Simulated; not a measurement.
# ScGa$_{2}$Pd$_{4}$, a cell with a point defect

```
CELL_PARAMETERS angstrom
-3.11188 -0.00666 3.16419
3.10383 0.06804 3.15615
0.07470 6.29024 0.06137
ATOMIC_POSITIONS crystal
Pd 0.98919 0.46379 0.26136
Pd 0.51025 0.99902 0.74317
Pd 0.00480 0.47918 0.76988
Pd 0.53190 0.97155 0.26146
Sc 0.00912 0.04087 0.49810
Ga 0.97948 0.97130 0.99826
Ga 0.51914 0.52819 0.50043
```

Single point with r2SCAN, no spin polarisation. Cutoff 500 eV, PAW datasets, 4×4×3 (shifted by 0.5, 0.5, 0.5 steps) k mesh, fermi-dirac filling (width 0.0714 eV).

Q: Is there a gap?

A: It is a metal, with about 3.2 states/eV a cell as the mean within 0.25 eV of the Fermi level, mostly Ga p (45 %), Pd d (32 %) and Sc d (13 %).

Q: What do density and ELF say about some of the short contacts?

A: Pd–Sc at 2.36 Å: least valence density 0.49 e/Å³ and ELF 0.18 there. Pd–Ga at 2.44 Å: least valence density 0.44 e/Å³ and ELF 0.32 there. Pd–Pd at 3.04 Å: least valence density 0.23 e/Å³ and ELF 0.25 there. Both are smooth PAW fields, read partly inside the augmentation spheres.

Q: Is the cell too large or too small?

A: The pressure is -4.4 GPa (compression positive), so with the atoms held at these fractions the cell would first shrink; the forces are large, so a full relaxation may end otherwise. The principal stresses -7.3, -4.4, -1.6 GPa differ, so its shape would change too.

Q: Where is the largest force?

A: The largest is on Sc5: 2.04 eV/Å, components (-1.52, 0.85, -1.07). It makes 165° with the line to a nearest neighbour, Pd1 at 2.36 Å, pointing away from it.

Origin: a cell with a point defect, so it need not be a known compound. Caveats: the k mesh is coarse if the cell is a metal; atoms or cell far from equilibrium.

The run behind this (7 atoms in its input) took 1.9 min of wall time on 2 threads (processor not recorded). Launch command: `dft run input.yaml --threads 2 --pin off --max-ram 2560MiB --backend cpu --events-out ev --progress --plain --runs-dir out`. The program was a development build.
